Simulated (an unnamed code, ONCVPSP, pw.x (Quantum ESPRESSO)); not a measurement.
**From atom to crystal: ONCV potential for boron (B)**

boron, optimised norm-conserving Vanderbilt (ONCV), made with ONCVPSP 4.0.1 (PBEsol, scalar-relativistic). Core [He], reference 2s2 2p1. Waves: 2s: rc 1.20 bohr, ncon 3, nbas 7, qcut 5.1 1/bohr, 1 projector; 2p: rc 2.95 bohr, ncon 4, nbas 7, qcut 4 1/bohr, 2 projectors, debl 1.8 Ha; d scattering state at 0.26 Ha: rc 2.35 bohr, ncon 4, nbas 7, qcut 4.6 1/bohr, 2 projectors, debl 1.6 Ha. Local part: polynomial inside 0.85 bohr (lpopt 5, dvloc0 2 Ha). Core correction: Teter function, fcfact 2.75, rcfact 1.35.

Atomic tests: cutoffs needed: 11 Ha and 27 Ha (the cutoffs (Ha) at which the residual kinetic energy of the hardest occupied pseudo-wave falls to 1 and 0.1 mHa per electron); ghost test: no bound ghost flagged; no localised positive-energy state flagged; largest excitation error: +286 meV (all-electron minus pseudo) for 2s1 2p0, out of 4 test configurations.

Crystal test: bcc B in pw.x 7.5, no spin, 18³ k-points, Fermi–Dirac smearing 0.01 Ry, cutoffs 65/260 Ry. The reference is all-electron LAPW (unnamed code) with the same functional, mesh and smearing; V0 and B0 come from Birch–Murnaghan fits to the pressures at five volumes. Errors are pseudo minus all-electron; Δ is the rms difference of the E(V) curves that follow from these fits, minima aligned, over ±6 % about the mean V0. Mesh and smearing are coarse, so the numbers serve the comparison and aren't converged zero-temperature values; the lattice is a test structure that the element need not adopt.

```json
{"V (Å³/atom)": "5.793", "P all-electron (GPa)": "12.35", "P pseudo (GPa)": "-47.76"}
{"V (Å³/atom)": "5.946", "P all-electron (GPa)": "5.20", "P pseudo (GPa)": "-49.41"}
{"V (Å³/atom)": "6.098", "P all-electron (GPa)": "-1.07", "P pseudo (GPa)": "-50.77"}
{"V (Å³/atom)": "6.250", "P all-electron (GPa)": "-6.52", "P pseudo (GPa)": "-51.86"}
{"V (Å³/atom)": "6.403", "P all-electron (GPa)": "-11.24", "P pseudo (GPa)": "-52.68"}
```

All-electron: a0 = 2.298 Å (V0 = 6.07 Å³/atom), B0 = 237.8 GPa.

Pseudopotential: mean pressure error (GPa): -50.24. The pressure does not cross zero within the volumes sampled, so no fit is given. The largest radius (2.95 bohr) exceeds half the bond length (1.88 bohr), so the spheres overlap, which is one possible source of error among others. This is a poor potential for the solid.

Problem. At the middle volume, how do free energy and pressure move when the wave cutoff is lowered (ecutrho kept at four times it)?

Solution.

```csv
cutoff (Ry),shift of F (meV/atom),shift of P (GPa)
29,+25.2,-1.91
39,+8.0,+0.14
52,+4.2,-0.05
```

The 8 pw.x runs together took about 21 s on one core of a shared server CPU.
